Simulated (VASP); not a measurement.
Set up this calculation in VASP 6.6.1, as the native input.

```yaml
Task: density of states
Functional: PBEsol
Potentials_or_basis: VASP PAW PBE potentials, release 64 (Tl_d, Br)
Cutoff: 520 eV
k_mesh: 3 × 5 × 3, shifted
Occupations: fermi-dirac, width 0.054 eV
Spin: no spin polarisation
Dipole_correction: no
k_mesh_for_the_DOS: 5 × 8 × 5
Occupations_for_the_DOS: tetrahedron
Further_INCAR_settings: ALGO = Normal; EDIFF = 1e-06
```

The system is TlBr.

```
CELL_PARAMETERS angstrom
4.02662 -0.06164 -3.97578
-0.04131 4.00303 0.02032
4.03800 -0.02099 3.98716
ATOMIC_POSITIONS crystal
Tl 0.99293 0.97609 0.97350
Tl 0.48226 0.00101 0.51814
Br 0.99336 0.48650 0.50660
Br 0.50696 0.49119 0.00209
```

The cell was built by a generator and needn't be a form met in nature.

One way to write it, as run:

POSCAR

```
TlBr
1.0
    4.0266247900     -0.0616361000     -3.9757810800
   -0.0413108900      4.0030324900      0.0203242100
    4.0380032500     -0.0209866700      3.9871595400
Tl Br
2 2
Direct
    0.9929320000      0.9760930000      0.9734980000
    0.4822570000      0.0010140000      0.5181380000
    0.9933620000      0.4865000000      0.5066030000
    0.5069570000      0.4911890000      0.0020930000
```

INCAR.step1

```
SYSTEM = TlBr
PREC     = Accurate       ! precision mode
ENCUT    = 520            ! plane-wave cutoff, eV
EDIFF    = 1E-6           ! SCF threshold, eV
ISMEAR   = -1             ! smearing method
SIGMA    = 0.054          ! smearing width, eV
LREAL    = .FALSE.        ! projectors in reciprocal space
LASPH    = .TRUE.         ! aspherical terms in the spheres
NELM     = 100            ! most SCF steps
ALGO     = Normal         ! electronic algorithm
ISIF     = 2              ! what is computed and relaxed
LWAVE    = .FALSE.        ! write WAVECAR
LCHARG   = .TRUE.         ! write CHGCAR
GGA      = PS             ! functional
NBANDS   = 28             ! bands
```

KPOINTS.step1

```
Automatic mesh
0
Gamma
  3 5 3
  0.5 0.5 0.5
```

INCAR.step2

```
SYSTEM = TlBr
PREC     = Accurate       ! precision mode
ENCUT    = 520            ! plane-wave cutoff, eV
EDIFF    = 1E-6           ! SCF threshold, eV
ISMEAR   = -5             ! smearing method
SIGMA    = 0.054          ! smearing width, eV
LREAL    = .FALSE.        ! projectors in reciprocal space
LASPH    = .TRUE.         ! aspherical terms in the spheres
NELM     = 100            ! most SCF steps
ALGO     = Normal         ! electronic algorithm
ISIF     = 2              ! what is computed and relaxed
LWAVE    = .FALSE.        ! write WAVECAR
LCHARG   = .FALSE.        ! write CHGCAR
GGA      = PS             ! functional
LORBIT   = 10             ! projections on sites
NEDOS    = 1001           ! points of the DOS
ICHARG   = 11             ! starting density
```

KPOINTS.step2

```
Automatic mesh
0
G
  5 8 5
  0 0 0
```

Potentials or basis: VASP PAW PBE potentials, release 64 (Tl_d, Br).

Command:

```sh
$ cat potpaw_PBE.64/Tl_d/POTCAR potpaw_PBE.64/Br/POTCAR > POTCAR
$ cp INCAR.step1 INCAR
$ cp KPOINTS.step1 KPOINTS
$ mpirun -np 1 vasp_std > vasp.out
$ cp INCAR.step2 INCAR
$ cp KPOINTS.step2 KPOINTS
$ mpirun -np 1 vasp_std > vasp.out
```

It gave:

```yaml
Valence_electrons_inside_the_program's_atomic_spheres: Tl 11.09; Br 4.81
```

It took 3 min on 1 thread of Intel(R) Xeon(R) Platinum 8259CL CPU @ 2.50GHz (Skylake/Cascade Lake), on a shared host, peak memory 0.4 GiB.
